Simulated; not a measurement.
TlI (zincblende), relaxed with r2SCAN in a PAW code. Space group F-43m (No. 216), cubic; conventional cell a = 7.887 Å, 61.32 Å³ an atom. Tl has 4 I at 3.42 Å; I has 4 Tl at 3.42 Å.

The axes x, y and z are those of this cell:
```yaml
crystal:
  lattice:
    - [0.00000, 3.94330, 3.94330]
    - [3.94330, 0.00000, 3.94330]
    - [3.94330, 3.94330, 0.00000]
  atoms:
    - { symbol: Tl, position: [0.00000, 0.00000, 0.00000] }
    - { symbol: I, position: [0.25000, 0.25000, 0.25000] }
```

Unstrained: With PBE the valence top lies at W and the conduction bottom at X, 2.626 eV higher; the smallest vertical gap, at X, is 2.803 eV. The r2SCAN gap is indirect, 2.951 eV (W to X), below the direct gap of 3.133 eV at X. HSE06 gives an indirect gap of 3.317 eV, from W to X; the least direct gap is 3.503 eV at X. Meshes: PBE 6×6×6, r2SCAN 6×6×6, HSE06 4×4×4. Strains are changes of length per length. After each strain the atoms were relaxed again with r2SCAN in this cell and within any symmetry left, so distortions that break it or need a larger cell weren't tested; points keep the names that they have in the unstrained zone. Under uniaxial strain the other axes carry as much stress as the strained one: the cell is very soft in shear and may be mechanically unstable. All values are calculated for a non-magnetic cell, which may be hypothetical.

Question: Estimate what uniaxial -0.32 % along z, other directions held does to the gap.

Answer: PBE: the gap goes from 2.626 to 2.615 eV (-0.011 eV). r2SCAN: the gap goes from 2.951 to 2.938 eV (-0.013 eV). HSE06: the gap goes from 3.317 to 3.305 eV (-0.013 eV). The r2SCAN energy rises by 0.0 meV an atom.

Question: Estimate what uniaxial +4.12 % along x, other directions held does to the gap.

Answer: PBE: the gap goes from 2.626 to 2.664 eV (+0.039 eV); the edges go from W → X to (0.229, -1/2, -0.271) → X. r2SCAN: the gap goes from 2.951 to 3.000 eV (+0.049 eV); the edges go from W → X to (0.229, -1/2, -0.271) → X. HSE06: the gap goes from 3.317 to 3.370 eV (+0.052 eV); the edges go from W → X to (0.229, -1/2, -0.271) → X. The r2SCAN energy rises by 3.1 meV an atom.

Spin-orbit coupling is left out; in compounds of Pb, Bi, Tl or Hg it can lower a gap by up to about 1 eV, split its edges or invert the bands.

Where an edge lies off the special points, it is a point of the mesh or the k point where a search put PBE's edge or least direct gap, reused for the other functionals, whose own edges may lie a little apart.

Coordinates of k points refer to the reciprocal vectors of the primitive cell of the runs.

The meshes of the hybrids are coarse, so their gaps aren't converged to the digits shown.

For some runs the program warns that the potential is rough where the density is thin, which bears on the empty states there.

Wall-clock times with 2 atoms in the input: PBE single point (3 runs), 0.58 to 6 s each; r2SCAN single point (3 runs), 1.4 to 10 s each; HSE06 single point (3 runs), 18 s to 2.2 min each. They ran on 4 threads of AMD EPYC 9R45 (Zen 5), where recorded. Launch command of the longest: `dft run input.yaml --threads 4 --pin off --max-ram 3686MiB --backend cpu --events-out ev --progress --plain --runs-dir out`. This isn't a like-for-like benchmark. Some hosts were shared, so the times are rough. The program was a development build.
